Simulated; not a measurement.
Computed with DFT PBE, scalar-relativistic, plane waves, PAW. All cells share a 420 eV cutoff and Γ-centred k meshes spaced at most about 0.3 Å⁻¹ (about 0.25 or finer for metals, 2π included). No spin polarisation in the final relaxations.

These are static total energies at zero pressure.

Two relaxed structures of GaP:

A. Space group P6_222 (No. 180), hexagonal, a = 3.899 Å, c = 8.586 Å. Around Ga lie 4 P at 2.42 Å; P has 4 Ga at 2.42 Å.

B. Space group Imma (No. 74), orthorhombic, a = 5.292 Å, b = 5.993 Å, c = 6.001 Å. Ga has 4 P at 2.50 Å and 2 Ga at 3.00 Å; P is surrounded by 4 Ga at 2.50 Å and 2 P at 2.65 Å.

Question: Which form is favoured at zero pressure, and by what margin per atom?

Answer: A is lower, by 0.55 eV/atom. A has space group P6_222 (No. 180), 18.8 Å³/atom and a gap of 0.25 eV on its mesh; B has space group Imma (No. 74), 23.8 Å³/atom and no gap. The denser one is the lower, and pressure would at first widen the difference. Both come from invented guesses. The part of the Crystallography Open Database at hand lists GaP in space group No. 216, which no cell shown has.

Kohn–Sham gaps at this level usually fall short of measured ones. Cells relaxed within their symmetry can be saddle points.

Of two of the runs behind this (PBE cell relaxation; inputs of 4 to 6 atoms), the shorter took 76 s of wall time and the longer 6.4 min, on one thread of Arm Neoverse V2. Launch command: `dft run input.yaml --threads 1 --pin off --max-ram 2560MiB --backend cpu --events-out ev --progress --plain --runs-dir out`. The hosts were shared, so the times are rough. The program was a development build.
